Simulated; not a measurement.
Theory: DFT PBE, scalar-relativistic, plane waves, PAW. Cutoff 420 eV, Γ-centred meshes of about 0.25 Å⁻¹ or finer for metals and 0.3 Å⁻¹ for insulators (2π included), Gaussian smearing. Collinear spin where magnetic atoms keep a moment.

Relaxed structures of MoBr5, with energies over the first row. Coordination counts Br atoms around Mo (those within 1.25 times the shortest such distance or 1.15 times the sum of covalent radii, 1.27 where that leaves under three; a plus sign parts nearer from farther groups).

```tsv
#	form	sites	V (Å³/atom)	coordination	ΔE (meV/atom)	moments
1	P6_3/mmc	Mo 2c; Br 6h, 4f	44.7	Mo 5	0	ferromagnetic moments up to 0.7 μB
2	I4/m	Mo 2a; Br 8h, 2b	34.7	Mo 6	100	ferromagnetic moments up to 0.7 μB
3	I4/mmm	Mo 2a; Br 8h, 2b	51.0	Mo 6	112	ferromagnetic moments up to 0.7 μB
```

A further structure, relaxed alike (ferromagnetic moments up to 0.7 μB):

Space group C2/m (No. 12). a = 6.947 Å, b = 19.281 Å, c = 6.380 Å, α = 90.00°, β = 90.49°, γ = 90.00°
| atom | site | symmetry | x | y | z |
| --- | --- | --- | --- | --- | --- |
| Mo | 4h | 2 | 0.5000 | 0.3933 | 0.5000 |
| Br | 8j | 1 | 0.3475 | 0.3120 | 0.2612 |
| Br | 8j | 1 | 0.7889 | 0.4042 | 0.2835 |
| Br | 4i | m | 0.1417 | 0.0000 | 0.7225 |

Q: Where does it fall in the ranking, and at what energy?

A: It is the lowest, 18 meV/atom below row 1, with space group C2/m (No. 12) and 35.6 Å³/atom. Counting Br atoms around Mo, this cell has Mo 4+2 and row 1 has Mo 5. Mo is surrounded by 4 Br at 2.42–2.46 Å and 2 Br at 2.68 Å; around Br on a site of symmetry 1 lies 1 Mo at 2.42 Å; around Br on a second site of symmetry 1 lies 1 Mo at 2.46 Å; Br on a site of symmetry m is surrounded by 2 Mo at 2.68 Å.

The k mesh leaves some 4 meV/atom of noise in the energy of each metallic cell. No dispersion correction is applied, so the spacing and binding between layers, chains or molecules are poorly described (C2/m, P6_3/mmc, I4/m, I4/mmm), and this can change margins and order among such cells. Another magnetic order may lie lower. Cells relaxed within their symmetry can be saddle points. Some candidate types were left out of the draw beforehand, so a known form may be missing.

Time and hardware: 4 of the runs behind this (PBE cell relaxation; inputs of 6 to 12 atoms) took 1.7 to 4.4 min of wall time each, on 1 to 4 threads of Intel Xeon 6975P-C (Granite Rapids). Launch command of the longest: `dft run input.yaml --threads 1 --pin off --max-ram 2560MiB --backend cpu --events-out ev --progress --plain --runs-dir out`. The hosts were shared with other jobs. The program was a development build.
